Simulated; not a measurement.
Level of theory: DFT PBE, scalar-relativistic, plane waves, PAW. All cells share a 420 eV cutoff and Γ-centred k meshes spaced at most about 0.3 Å⁻¹ (2π included). No spin polarisation.

Each guess is relaxed in cell and atoms at zero pressure, on a coarse mesh first where it starts far from rest and then on a converged one. The steps can't lower the symmetry of the start, but it can rise. Energies are static (0 K, no zero-point motion).

Two unrelaxed guesses for La₃YO₆:

A.

```
La Y O
1.0
     3.98997    0.00000    0.00000
    -1.99498    3.45541    0.00000
     0.00000    0.00000   12.40798
La Y O
3 1 6
Cartesian
  1.9950 1.1518 10.8803
  0.0000 2.3036 1.5277
  0.0000 2.3036 7.7317
  1.9950 1.1518 4.6763
  1.9950 1.1518 2.1968
  1.9950 1.1518 8.4008
  0.0000 2.3036 4.0072
  0.0000 2.3036 10.2111
  0.0000 0.0000 0.0000
  0.0000 0.0000 6.2040
```

B.

```
La Y O
1.0
     3.98796    0.00000    0.00000
    -1.99398    3.45367    0.00000
     0.00000    0.00000   12.42050
La Y O
3 1 6
Direct
  0.33333 0.66667 0.12500
  0.66667 0.33333 0.37500
  0.66667 0.33333 0.87500
  0.33333 0.66667 0.62500
  0.25000 0.25000 0.00000
  0.25000 0.25000 0.50000
  0.75000 0.00000 0.00000
  0.75000 0.00000 0.50000
  0.00000 0.75000 0.00000
  0.00000 0.75000 0.50000
```

Question: Do they relax into the same structure? If not, which is lower?

Answer: No. A ends lower, by 197 meV/atom. A: P3m1 at 17.1 Å³/atom → P3m1 at 15.9 Å³/atom; B: P3 at 17.1 Å³/atom → P-6m2 at 22.0 Å³/atom. Counting O atoms around La and Y (those within 1.25 times the shortest such distance or 1.15 times the sum of covalent radii, 1.27 where that leaves under three; a plus sign parts nearer from farther groups; a slash parts the counts of unlike sites), the end of A has La 4+3/7, Y 4+3 and the end of B has La 6, Y 6. End of A. Conventional cell: a = 3.880 Å, c = 12.227 Å. La on its first site is surrounded by 4 O at 2.33–2.44 Å and 3 O at 2.78 Å; Y has 4 O at 2.23–2.29 Å, 3 O at 2.69 Å, 1 O at 3.68 Å and 6 La at 3.69–3.73 Å; around O on its first site lie 1 Y at 2.23 Å, 3 La at 2.36 Å, 3 O at 2.85 Å and 3 O at 3.15 Å; 7 more sites not described. End of B. Conventional cell: a = 6.273 Å, c = 6.461 Å. La on its first site is surrounded by 6 O at 2.43 Å and 2 Y at 3.23 Å; Y is surrounded by 6 O at 2.36 Å, 2 La at 3.23 Å and 3 La at 3.62 Å; O has 1 Y at 2.36 Å and 3 La at 2.43–2.49 Å; 2 more sites not described.

Ends held by symmetry can be saddle points.
